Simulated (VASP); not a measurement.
# HfC: surface energy

HfC, slab, 12 atoms in the cell. PBE; PAW potentials Hf_pv, C (PBE set).

Crystal: HfC, Fm-3m; Vacuum (Å): 12; k-point spacing in the plane (1/Å): 0.25; Face: (1 1 0); Atomic planes: 6; Free planes on each face: all; Starting cell: bulk cell relaxed first with the same functional.

## Input

INCAR.step1:
```
PREC = Accurate ; ENCUT = 525
EDIFF = 1E-7 ; ISMEAR = 1
SIGMA = 0.1 ; LREAL = F
LASPH = T ; ALGO = Normal
NELM = 120 ; LWAVE = F
LCHARG = F ; GGA = PE
KPAR = 4
```

INCAR.step3, as INCAR.step1 but for:
```
+ LVHAR = T
+ LVACPOTAV = T
+ LDIPOL = T
+ IDIPOL = 3
+ DIPOL = 0.5 0.5 0.5
+ AMIN = 0.01
+ IBRION = 2
+ NSW = 80
+ EDIFFG = -0.005
+ ISIF = 2
```

KPOINTS.step1:
```
Automatic mesh
0
Gamma
  8 6 32
  0 0 0
```

KPOINTS.step2:
```
Automatic mesh
0
Gamma
  8 6 1
  0 0 0
```

POSCAR.step1:
```
HfC
1.0
    3.2854666918      0.0000000000      0.0000000000
    0.0000000000      4.6463515542      0.0000000000
    1.6427333459      2.3231757771      1.6427333459
Hf C
1 1
Direct
    0.0000000000      0.5000000000      0.0000000000
    0.0000000000      0.0000000000      0.0000000000
```

POSCAR.step2:
```
HfC
1.0
    3.2854666918      0.0000000000      0.0000000000
    0.0000000000      4.6463515542      0.0000000000
    0.0000000000      0.0000000000     20.2136667315
Hf C
6 6
Direct
    0.2500000000      0.7500000000      0.2968288772
    0.7500000000      0.2500000000      0.3780973263
    0.2500000000      0.7500000000      0.4593657755
    0.7500000001      0.2500000000      0.5406342245
    0.2500000001      0.7500000000      0.6219026737
    0.7500000001      0.2500000000      0.7031711228
    0.2500000000      0.2500000000      0.2968288772
    0.7500000000      0.7500000000      0.3780973263
    0.2500000000      0.2500000000      0.4593657755
    0.7500000001      0.7500000000      0.5406342245
    0.2500000001      0.2500000000      0.6219026737
    0.7500000001      0.7500000000      0.7031711228
```

Commands (each step's output is kept before the next begins):
```
cat potpaw_PBE.64/Hf_pv/POTCAR potpaw_PBE.64/C/POTCAR > POTCAR
cp INCAR.step1 INCAR
cp KPOINTS.step1 KPOINTS
cp POSCAR.step1 POSCAR
mpirun -np 4 vasp_std > vasp.out
rm WAVECAR CHG
cp KPOINTS.step2 KPOINTS
cp POSCAR.step2 POSCAR
mpirun -np 4 vasp_std > vasp.out
rm WAVECAR CHG
cp INCAR.step3 INCAR
mpirun -np 4 vasp_std > vasp.out
```

## Result

- Surface energy (J/m²): 3.59
- Surface energy, atoms not relaxed (J/m²): 3.91
- Work function, upper and lower face (eV): 3.52, 3.52

Work function: 3.52 eV on both faces.

Spacings from the top against the bulk: -10.6 %, +6.0 %, -4.9 %.

VASP 6.6.1 took 1073 s on 4 cores (Intel Xeon Platinum 8488C (Sapphire Rapids)), a shared host.
